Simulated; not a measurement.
An input:

```yaml
crystal:
  lattice:
    - [3.1310743646, 0.0, 0.0]
    - [-1.5655371823, 2.7115899409, 0.0]
    - [0.0, 0.0, 10.1971397494]
  atoms:
    - { symbol: Mg, position: [1.0, 1.0, 0.0] }
    - { symbol: Mg, position: [1.0, 1.0, 0.5] }
    - { symbol: Mg, position: [0.3333333333, 0.6666666667, 0.25] }
    - { symbol: Mg, position: [0.6666666667, 0.3333333333, 0.75] }
hamiltonian:
  xc: blyp
  pseudopotentials:
    kind: paw
    paw:
      Mg: "pseudopotentials/Mg.paw"
basis:
  ecutwfc: 420
  fft_grid_basis: typed
kpoints:
  mp_grid: { grid: [13, 13, 4], shift: [0, 0, 0] }
magnetization:
  spin_polarized: false
scf:
  occupations: { method: fermi_dirac, width: 0.1 }
  lower_state_search: "off"
output:
  stress: true
```

Terminal output

```
Engine: dft, aarch64-unknown-linux-gnu
Pseudopotentials: kind: paw
Pseudopotential: Mg, paw, valence charge 10, recommended cutoff 420 eV (normal) 
Functional definition: BLYP
  parameter beta = 0.0042
  parameter a = 0.04918
  parameter b = 0.132
  parameter c = 0.2533
  parameter d = 0.349
  exchange = b88_x(beta = beta)
  correlation = lyp_c(a = a, b = b, c = c, d = d)
Crystal: 4 atoms, lattice volume = 86.576 Å³
Basis set: ecut = 420 eV, 1667 PW (Γ), exchange–correlation on 48×48×144 points (8 copies of the dense FFT grid, shifted against one another)
Bands: 24, of which v1, the nominal top of the filled ones, is band 20 counted from 1 (19 counted from 0)
Symmetry: 24 space group operations
Space group: P63/mmc (ITA 194), of the structure as read, at distance tolerance 4.4e-5 Å
k-points: 63 of 676
Non-local potential: Mg, projectors of the file, l = 0: 3, l = 1: 2, l = 2: 1
PAW form: soft (Blöchl's): semilocal exchange-correlation on the pseudo side does not see the compensation charge
PAW frozen core: Mg, regenerated for the run's functional, and the local potential with it (the file was generated under x = pbe(κ = 0.804, μ = 0.2195149727645171), c = pbe(β = 0.06672455060314922))
PAW one-centre angular grid: Mg, 110 points (default); XC on 64 Gauss nodes
Initial density: superposition of atomic densities (neutral atoms: chi_scale 0, normalization atom), corrected by the library's trained network
Initial wavefunctions: pseudopotential atomic-orbital guess
Functional: x = b88, c = lyp
SCF iter   1: F=—  HF=-7706.984268 eV  |F-HF|=—  |Δ(HF+E_count)|=         —  Δρ=2.85e-3  dr2=7.68e-3  ethr=1.77e-3  ⟨swp⟩=5.7  Hψ=6638  notcnv=0
SCF iter   2: F=—  HF=-7706.984304 eV  |F-HF|=—  |Δ(HF+E_count)|=   3.57e-5  Δρ=1.96e-3  dr2=4.31e-3  ethr=1.92e-5  ⟨swp⟩=1.2  Hψ=2046  notcnv=0
SCF iter   3: F=—  HF=-7706.985309 eV  |F-HF|=—  |Δ(HF+E_count)|=   1.00e-3  Δρ=4.91e-4  dr2=3.32e-4  ethr=1.08e-5  ⟨swp⟩=2.0  Hψ=1761  notcnv=0
SCF iter   4: F=—  HF=-7706.985394 eV  |F-HF|=—  |Δ(HF+E_count)|=   8.54e-5  Δρ=9.05e-5  dr2=7.57e-6  ethr=8.29e-7  ⟨swp⟩=2.0  Hψ=1777  notcnv=0
SCF iter   5: F=—  HF=-7706.985416 eV  |F-HF|=—  |Δ(HF+E_count)|=   2.17e-5  Δρ=3.56e-5  dr2=1.11e-6  ethr=1.89e-8  ⟨swp⟩=2.2  Hψ=2062  notcnv=0
SCF iter   6: F=—  HF=-7706.985417 eV  |F-HF|=—  |Δ(HF+E_count)|=   1.36e-6  Δρ=1.24e-5  dr2=1.14e-7  ethr=2.78e-9  ⟨swp⟩=2.0  Hψ=2688  notcnv=0
SCF iter   7: F=-7706.985417 eV  HF=-7706.985417 eV  |F-HF|=6.47e-9  |Δ(HF+E_count)|=   4.05e-8  Δρ=1.79e-6  dr2=1.88e-9  ethr=2.50e-10  ⟨swp⟩=4.0  Hψ=4603  notcnv=0
SCF 1 converged in 7 iterations: F = -7706.985417 eV  dr2 = 1.88e-9
SCF converged after 7 iterations
Free energy (F): -7706.985417 eV
Harris-Foulkes:  -7706.985417 eV  (|F-HF|=6.47e-9)
Internal energy: -7706.918527 eV  (E = F + TS)
E sigma→0 (E₀):  -7706.951972 eV
Entropy (-TS):   -0.066890 eV (-16.723 meV/atom)
Fermi energy:    6.633036 eV
--- Per-component energies (eV) ---
  E_band       = -1402.925092
  E_kinetic    = 301.875294
  E_local      = -6376.740240  (includes V_loc(G=0)·N_el)
  E_nonlocal   = 368.867368
  E_hartree    = 2280.846044
  E_xc         = -111.291974
  E_vxc        = -144.188384  (∫ρ·V_xc dr)
  E_paw        = -1185.787730  (= ΣΔE_a)
  E_vpaw       = -114.432081  (= ΣTr[D̂ρ^β])
  E_aug_tail   = 0.000000  (compensation charges beyond the density's cutoff)
  E_ewald      = -2984.696249
  E_core_change = 0.008961  (= ΣΔE_core)
  E_smearing   = -0.066890  (= −TS)
  E_closure    = 0.000000  (closes the sum)
  Σ components = -7706.985417   (vs F -7706.985417, Δ=0.00e0)
--- Stress (GPa, compression-positive) ---
        3.227428      -0.000000       0.000000
        0.000000       3.227428       0.000000
        0.000000       0.000000       3.182503
  P = ⅓ Tr σ = 3.2125 GPa (32.125 kbar)
```

Cost: the BLYP equation of state behind this (4 atoms in its input) took 2 s (wall time) on 2 threads of Arm Neoverse V2. The host was shared with other jobs. The program was a development build.
